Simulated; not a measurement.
## Al₅Co₂Ni₃ (P4/mmm) at 2 levels of theory

One geometry, relaxed with PBE; plane waves with PAW potentials, scalar-relativistic. Collinear spin, ending at 0.6 μB a primitive cell. Gaps are the least over mesh and band path; pressure is positive in compression.

Space group P4/mmm (No. 123). a = 2.872 Å, b = 2.872 Å, c = 14.462 Å, α = 90.00°, β = 90.00°, γ = 90.00°
| atom | site | symmetry | x | y | z |
| --- | --- | --- | --- | --- | --- |
| Al | 1a | 4/mmm | 0.0000 | 0.0000 | 0.0000 |
| Al | 2g | 4mm | 0.0000 | 0.0000 | 0.2028 |
| Al | 2g | 4mm | 0.0000 | 0.0000 | 0.3989 |
| Co | 2h | 4mm | 0.5000 | 0.5000 | 0.3019 |
| Ni | 2h | 4mm | 0.5000 | 0.5000 | 0.1014 |
| Ni | 1d | 4/mmm | 0.5000 | 0.5000 | 0.5000 |

```csv
level,cutoff (eV),k mesh,gap (eV),pressure (GPa),largest moment (μB)
PBE,420,14×14×4,0,0.0,0.34
```

Problem. What comes out on the same cell with r2SCAN?

Solution.
| level | cutoff (eV) | k mesh | gap (eV) | pressure (GPa) | largest moment (μB) |
| --- | --- | --- | --- | --- | --- |
| r2SCAN | 500 | 14×14×4 | 0 | -4.2 | 0.81 |

The state reached may not be the lowest one.

It was reached by relaxing an invented guess, and it needn't be the stable form of this composition.

Time and hardware: 3 of the runs behind this (inputs of 10 atoms) needed 1.7 to 7.8 min of wall time each, on 4 threads of Arm Neoverse V1. For example: PBE cell relaxation, 3.7 min; r2SCAN single point, 7.8 min. Each time covers all that its run computed. The hosts were shared, so the times are rough. The program was a development build.
